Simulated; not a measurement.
AsP: energy less free atoms and pressure against volume per atom

All results are calculated. Periodic Kohn-Sham DFT of a crystal at fixed atoms; pressure and stress are positive in compression; the energy is the free energy less that of spherical unpolarised free atoms; site moments are those in the method's own spheres, positive along +z.

Cell of the first row (space group F-43m, No. 216):
```
cell vectors (Å)
   0.0000     2.8727     2.8727
   2.8727     0.0000     2.8727
   2.8727     2.8727     0.0000
atoms (fractions of the cell vectors)
As  0.00000  0.00000  0.00000
P   0.25000  0.25000  0.25000
```

Settings of every row: method all-electron LAPW; functional PBE; relativity scalar; k mesh 12x12x12; filling fermi-dirac; smearing width 0.05 eV; basis error target 0.25 meV/atom; nucleus gaussian.

Atom start moment: 0 on all atoms.

Limits: the cell comes from a prototype or a list of computed structures and needn't be the stable phase.

```
row  volume per atom (Å³)  energy less free atoms (eV/atom)  pressure (GPa)
  1                23.707                                 ?               ?
  2                24.331                           -4.5567           1.315
  3                24.954                           -4.5592            0.02
  4                25.578                           -4.5571          -1.106
  5                26.202                           -4.5508          -2.094
```

Question: what energy less free atoms and pressure should row 1 give?

Worked fit of energy less free atoms. Take u = (V_r/V)^(2/3) − 1 with V_r = 25.266 Å³ an atom, which is twice the finite (Eulerian) strain; such expansions in the strain, on which the Birch-Murnaghan equation of state is built, carry the rest volume and the bulk modulus. The shown rows have u = 0.02546, 0.00832, -0.00815, -0.02396. Least squares give energy less free atoms = −4.5587 − 0.1315 × u + 8.258 × u² eV/atom; a straight line predicts inner rows, each left out in turn, worse (root mean square 0.0032 against 4.7e-05 eV/atom). All shown rows lie on it to the printed digit. Its lowest point lies at u = 0.0080, or V = 24.97 Å³ an atom, and the curvature there gives the bulk modulus at fixed shape and fractions, B = (4/9)(1 + u)² E″(u)/V = 47.9 GPa. The withheld row has u = 0.04337, so the fit gives −4.5587 − 0.1315 × (0.04337) + 8.258 × (0.04337)² = -4.5489 eV/atom.

The calculation gave -4.5488 eV/atom. The fit lies 0.0001 eV/atom (0.96 % of the column's range) below it, one unit of the last digit. This row lies beyond the range of the fit.

Worked fit of pressure. Take u = (V_r/V)^(2/3) − 1 with V_r = 25.266 Å³ an atom, which is twice the finite (Eulerian) strain; such expansions in the strain, on which the Birch-Murnaghan equation of state is built, carry the rest volume and the bulk modulus. The shown rows have u = 0.02546, 0.00832, -0.00815, -0.02396. Least squares give pressure = −0.5624 + 68.647 × u + 198.69 × u² GPa; a straight line predicts inner rows, each left out in turn, worse (root mean square 0.077 against 0.0058 GPa). The rows lie off it by 0.001, -0.002, 0.003, -0.001. The pressure vanishes at u = 0.0080, or V = 24.97 Å³ an atom, and there the bulk modulus at fixed shape and fractions is B = −V dP/dV = (2/3)(1 + u) dP/du = 48.3 GPa. The withheld row has u = 0.04337, so the fit gives −0.5624 + 68.647 × (0.04337) + 198.69 × (0.04337)² = 2.789 GPa.

The calculation gave 2.79 GPa. The fit lies 0.001 GPa (0.02 % of the column's range) below it, one unit of the last digit. This row lies beyond the range of the fit.

Time and hardware: 5 timed runs behind this (inputs of 2 atoms) took 30 to 43 s of wall time each (median 35 s), on one thread (processor not recorded). The program was a development build.
